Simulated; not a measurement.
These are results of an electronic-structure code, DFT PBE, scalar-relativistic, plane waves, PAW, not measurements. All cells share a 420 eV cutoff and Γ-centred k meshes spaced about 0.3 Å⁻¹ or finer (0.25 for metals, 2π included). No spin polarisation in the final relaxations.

Temperature and zero-point effects are left out. All come from trial cells, and lower structures may exist.

Question: These unrelaxed guesses for Zn6O are each relaxed within their symmetry. Order them by the energy at which they end, lowest first.
A.

```
Zn O
1.0
     2.90000    0.00000    0.00000
    -1.45000    2.51147    0.00000
     0.00000    0.00000   12.70000
Zn O
6 1
Direct
  0.33333 0.66667 0.23200
  0.00000 0.00000 0.00000
  0.00000 0.00000 0.38600
  0.33333 0.66667 0.53900
  0.00000 0.00000 0.69300
  0.33333 0.66667 0.84600
  0.33333 0.66667 0.07900
```

B.

```
Zn O
1.0
     4.70000    0.00000    0.00000
    -2.35000    4.07032    0.00000
     0.00000    0.00000    9.66000
Zn O
12 2
Direct
  0.00000 0.66670 0.37500
  0.33330 0.00000 0.12500
  0.66669 0.00000 0.37500
  0.00000 0.33331 0.12500
  0.33330 0.33331 0.37500
  0.66669 0.66670 0.12500
  0.66670 0.66669 0.62500
  0.00000 0.66669 0.87500
  0.33331 0.33330 0.87500
  0.00000 0.33330 0.62500
  0.33331 0.00000 0.62500
  0.66670 0.00000 0.87500
  0.33333 0.66667 0.25000
  0.66667 0.33333 0.75000
```

C.

```
Zn O
1.0
    -3.18908    3.18908    2.58693
     3.18908   -3.18908    2.58693
     3.18908    3.18908   -2.58693
Zn O
6 1
Direct
  0.75000 0.25000 0.50000
  0.25000 0.75000 0.50000
  0.83367 0.83367 0.66733
  0.16633 0.16633 0.33267
  0.83367 0.16633 0.00000
  0.16633 0.83367 0.00000
  0.50000 0.50000 0.00000
```

D.

```
Zn O
1.0
     2.80000    0.00000    0.00000
    -1.40000    2.42487    0.00000
     0.00000    0.00000   13.60000
Zn O
6 1
Direct
  0.33333 0.66667 0.42000
  0.66667 0.33333 0.58000
  0.66667 0.33333 0.90100
  0.33333 0.66667 0.09900
  0.66667 0.33333 0.25900
  0.33333 0.66667 0.74100
  0.00000 0.00000 0.00000
```

Answer: A (ends in P3m1, 0 meV/atom), D (ends in P-3m1, 13 meV/atom), C (ends in I4/mmm, 79 meV/atom), B (ends in P-31c, 100 meV/atom).

The k mesh leaves some 4 meV/atom of noise in the energy of each metallic cell. Cells relaxed within their symmetry can be saddle points. Some candidate types were left out of the draw beforehand, so a known form may be missing.

Run times: 8 of the runs behind this (PBE cell relaxation; inputs of 7 to 14 atoms) needed 29 s to 3.9 min of wall time each (median 97 s), on one thread of Arm Neoverse V2. Launch command: `dft run input.yaml --threads 1 --pin off --max-ram 2560MiB --backend cpu --events-out ev --progress --plain --runs-dir out`. The hosts were shared, so the times are rough. The program was a development build.
